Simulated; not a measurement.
Input

```yaml
crystal:
  lattice:
    - [0.0, 4.8586146992, 4.8586146992]
    - [4.8586146992, 0.0, 4.8586146992]
    - [4.8586146992, 4.8586146992, 0.0]
  atoms:
    - { symbol: K, position: [0.125, 0.125, 0.125] }
    - { symbol: K, position: [0.875, 0.875, 0.875] }
hamiltonian:
  xc: r2scan
  pseudopotentials:
    kind: paw_fr
    paw:
      K: "pseudopotentials/K.paw"
basis:
  ecutwfc: 500
  fft_grid_basis: typed
kpoints:
  mp_grid: { grid: [6, 6, 6], shift: [0, 0, 0] }
magnetization:
  noncollinear: true
  spin_orbit: true
scf:
  occupations: { method: fermi_dirac, width: 0.1 }
```

Terminal output

```
Engine: dft, x86_64-unknown-linux-gnu
Pseudopotentials: kind: paw_fr
Pseudopotential: K, paw_fr, valence charge 9, recommended cutoff 500 eV (meta_gga) 
Functional definition: r2SCAN
  parameter k0 = 0.174
  parameter k1 = 0.065
  parameter a1 = 4.9479
  exchange = r2scan_x(k0 = k0, k1 = k1, a1 = a1)
  correlation = r2scan_c
non-collinear run that drives no moment, with spin-orbit: no starting moment large enough to seed its density (crystal.atoms[].spin), no starting occupations that ask for one, no magnetisation constraint and no magnetic field, so the semilocal B_xc is pinned to zero
Crystal: 2 atoms, lattice volume = 229.386 Å³
Basis set: ecut = 500 eV, 5817 PW (Γ), exchange–correlation on 216×216×216 points (64 copies of the dense FFT grid, shifted against one another)
Bands: 26, of which v1, the nominal top of the filled ones, is band 18 counted from 1 (17 counted from 0)
Symmetry: 48 space group operations + 48 with time reversal
Magnetic group: BNS 227.129 (UNI 1631), of the structure as read, at distance tolerance 6.1e-5 Å
k-points: 16 of 216
Projection manifold: j_resolved (fully-relativistic pseudo-atomic orbitals)
Non-local potential: K, projectors of the file, l = 0: 3, l = 1: 4, l = 2: 4
PAW form: soft (Blöchl's): semilocal exchange-correlation on the pseudo side does not see the compensation charge
PAW frozen core: K, regenerated for the run's functional (the file was generated under x = pbe(κ = 0.804, μ = 0.2195149727645171), c = pbe(β = 0.06672455060314922))
PAW one-centre angular grid: K, 302 points (default); XC on 224 Gauss nodes
Initial density: superposition of atomic densities (chi_scale 0.1, normalization cell)
Initial wavefunctions: pseudopotential atomic-orbital guess
Functional: x = r2scan, c = r2scan; τ floored in thin density (d = 2e-4 eV/Å³)
iter 1 solved again at ethr=3.21e-4 eV; its pass at ethr=3.10e-3 eV (dr2=5.78e-2 eV) is discarded
SCF iter   1: F=—  HF=-3083.294283 eV  |F-HF|=—  |Δ(HF+E_count)|=         —  Δρ=3.48e-3  dr2=5.85e-2  dr2_τ=3.89e-4  dr2_m=0.00e0 (ungated)  ethr=3.21e-4  |M|=0.00e0 ∫|m|=0.00e0 μB  |m|>n=0.0e0 m-floor=0.0e0 τ_xc=0.0e0  β_m=0.30  ⟨swp⟩=1.3  Hψ=1600  notcnv=0
spin=Noncollinear: Kerker preconditioning applied to the charge; magnetization (m_x, m_y, m_z) channels mix plain (no charge-response kernel on spin).
SCF iter   2: F=—  HF=-3083.295928 eV  |F-HF|=—  |Δ(HF+E_count)|=   1.64e-3  Δρ=2.43e-3  dr2=4.05e-2  dr2_τ=4.40e-5  dr2_m=0.00e0 (ungated)  ethr=3.21e-4  |M|=0.00e0 ∫|m|=0.00e0 μB  |m|>n=0.0e0 m-floor=0.0e0 τ_xc=0.0e0  β_m=0.65  ⟨swp⟩=2.0  Hψ=257  notcnv=0
SCF iter   3: F=—  HF=-3083.290619 eV  |F-HF|=—  |Δ(HF+E_count)|=   5.31e-3  Δρ=8.39e-4  dr2=7.72e-3  dr2_τ=3.51e-5  dr2_m=0.00e0 (ungated)  ethr=2.25e-4  |M|=0.00e0 ∫|m|=0.00e0 μB  |m|>n=0.0e0 m-floor=0.0e0 τ_xc=0.0e0  β_m=0.82  ⟨swp⟩=2.5  Hψ=402  notcnv=0
SCF iter   4: F=—  HF=-3083.292231 eV  |F-HF|=—  |Δ(HF+E_count)|=   1.61e-3  Δρ=2.90e-4  dr2=8.18e-4  dr2_τ=3.67e-6  dr2_m=0.00e0 (ungated)  ethr=4.29e-5  |M|=0.00e0 ∫|m|=0.00e0 μB  |m|>n=0.0e0 m-floor=0.0e0 τ_xc=0.0e0  β_m=0.91  ⟨swp⟩=3.2  Hψ=430  notcnv=0
SCF iter   5: F=—  HF=-3083.293075 eV  |F-HF|=—  |Δ(HF+E_count)|=   8.45e-4  Δρ=1.66e-4  dr2=1.89e-4  dr2_τ=6.09e-7  dr2_m=0.00e0 (ungated)  ethr=4.54e-6  |M|=0.00e0 ∫|m|=0.00e0 μB  |m|>n=0.0e0 m-floor=0.0e0 τ_xc=0.0e0  β_m=0.96  ⟨swp⟩=2.1  Hψ=250  notcnv=0
SCF iter   6: F=—  HF=-3083.293420 eV  |F-HF|=—  |Δ(HF+E_count)|=   3.45e-4  Δρ=4.63e-5  dr2=5.25e-6  dr2_τ=9.12e-8  dr2_m=0.00e0 (ungated)  ethr=1.05e-6  |M|=0.00e0 ∫|m|=0.00e0 μB  |m|>n=0.0e0 m-floor=0.0e0 τ_xc=0.0e0  β_m=0.98  ⟨swp⟩=2.2  Hψ=337  notcnv=0
SCF iter   7: F=—  HF=-3083.293409 eV  |F-HF|=—  |Δ(HF+E_count)|=   1.10e-5  Δρ=9.33e-6  dr2=8.96e-7  dr2_τ=8.41e-10  dr2_m=0.00e0 (ungated)  ethr=2.91e-8  |M|=0.00e0 ∫|m|=0.00e0 μB  |m|>n=0.0e0 m-floor=0.0e0 τ_xc=0.0e0  β_m=0.99  ⟨swp⟩=2.4  Hψ=358  notcnv=0
SCF iter   8: F=-3083.293411 eV  HF=-3083.293410 eV  |F-HF|=1.73e-7  |Δ(HF+E_count)|=   1.23e-6  Δρ=2.44e-6  dr2=2.86e-8  dr2_τ=9.76e-11  dr2_m=0.00e0 (ungated)  ethr=5.56e-10  |M|=0.00e0 ∫|m|=0.00e0 μB  |m|>n=0.0e0 m-floor=0.0e0 τ_xc=0.0e0  ⟨swp⟩=1.1  Hψ=599  notcnv=0
SCF 1 converged in 8 iterations: F = -3083.293411 eV  dr2 = 2.86e-8
SCF converged after 8 iterations
Magnetization: |M| = 0.0000 μB,  M = (+0.0000, +0.0000, +0.0000) μB
Absolute magnetization: 0.0000 μB (∫|m|)
  site 0: m = (+0.0000, +0.0000, +0.0000) μB, |m| = 0.0000 μB  (R = 1.74 Å)
  site 1: m = (+0.0000, +0.0000, +0.0000) μB, |m| = 0.0000 μB  (R = 1.74 Å)
Free energy (F): -3083.293411 eV
Harris-Foulkes:  -3083.293410 eV  (|F-HF|=1.73e-7)
Internal energy: -3083.237311 eV  (E = F + TS)
E sigma→0 (E₀):  -3083.265361 eV
Entropy (-TS):   -0.056099 eV (-28.050 meV/atom)
Fermi energy:    0.420023 eV
--- Per-component energies (eV) ---
  E_band       = -332.579756
  E_kinetic    = 503.250215
  E_local      = -1787.210746  (includes V_loc(G=0)·N_el)
  E_nonlocal   = 25.838545
  E_hartree    = 660.196485
  E_xc         = -263.482744
  E_vxc        = -366.879803  (∫ρ·V_xc dr)
  E_paw        = -1574.853133  (= ΣΔE_a)
  E_vpaw       = -50.421419  (= ΣTr[D̂ρ^β])
  E_aug_tail   = -0.000004  (compensation charges beyond the density's cutoff)
  E_vtau       = 22.450696  (kinetic-family band-sum trace: ∫τ·v_τ [+ j·A + Jᵃ·Aᵃ] dr)
  E_ewald      = -646.584154
  E_core_change = -0.391775  (= ΣΔE_core)
  E_smearing   = -0.056099  (= −TS)
  E_closure    = 0.000000  (closes the sum)
  Σ components = -3083.293411   (vs F -3083.293411, Δ=0.00e0)
```

Command:

```sh
dft run input.yaml --threads 1 --pin off --max-ram 3584MiB --backend cpu --events-out ev --progress --plain --runs-dir out
```

On 1 thread of Intel(R) Xeon(R) Platinum 8259CL CPU @ 2.50GHz (Skylake/Cascade Lake) (shared host) this took about 47 s of wall time and 47 s of CPU time.
